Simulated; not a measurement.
The system is TiSe.

```
CELL_PARAMETERS angstrom
3.20359 0.00000 0.00000
0.00000 3.20359 0.00000
0.00000 0.00000 3.20359
ATOMIC_POSITIONS crystal
Ti 0.00000 0.00000 0.00000
Se 0.50000 0.50000 0.50000
```

The cell was built by a generator and needn't be a form met in nature.

```yaml
Program: an electronic-structure code
Task: relaxation of cell and atoms
Functional: PBE
Dispersion: D3(BJ)-ATM
Potentials_or_basis: built-in PAW
Cutoff: "420 eV (not typed: the program's choice for these potentials)"
k_mesh: 8 × 8 × 8
Occupations: fermi-dirac, width 0.05 eV
Spin: no spin polarisation
```

At the start: volume 16.44 Å³/atom.

Question: How do energy, volume and symmetry change on relaxing?

Answer: It ends after 5 steps and the volume is 15.75 Å³/atom (-4.2 %); space group Pm-3m (No. 221, to 0.05 Å).

Step by step:
```csv
step,energy change (eV),largest force (eV/Å),volume (Å³)
1,0.0000,0.0000,32.88
2,-0.0100,0.0000,30.54
3,-0.0224,0.0000,31.57
4,-0.0225,0.0000,31.50
5,-0.0223,0.0000,31.50
```

Final structure:
```
Ti Se
1.0
     3.15826    0.00000    0.00000
     0.00000    3.15826    0.00000
     0.00000    0.00000    3.15826
Ti Se
1 1
Direct
  0.00000 0.00000 0.00000
  0.50000 0.50000 0.50000
```

Caveat: the plane-wave basis is chosen anew once the cell has moved, so the energies of steps on either side of that aren't comparable; pairwise dispersion overbinds metals, which lowers pressure and volume.

Time and hardware: the run behind this (2 atoms in its input) took 5.1 s of wall time on 2 threads of Arm Neoverse V1, with a peak memory of 0.32 GiB. Launch command: `dft run input.yaml --threads 2 --pin off --max-ram 5632MiB --backend cpu --events-out ev --progress --plain --runs-dir out`. The host was shared, and the program was a development build.
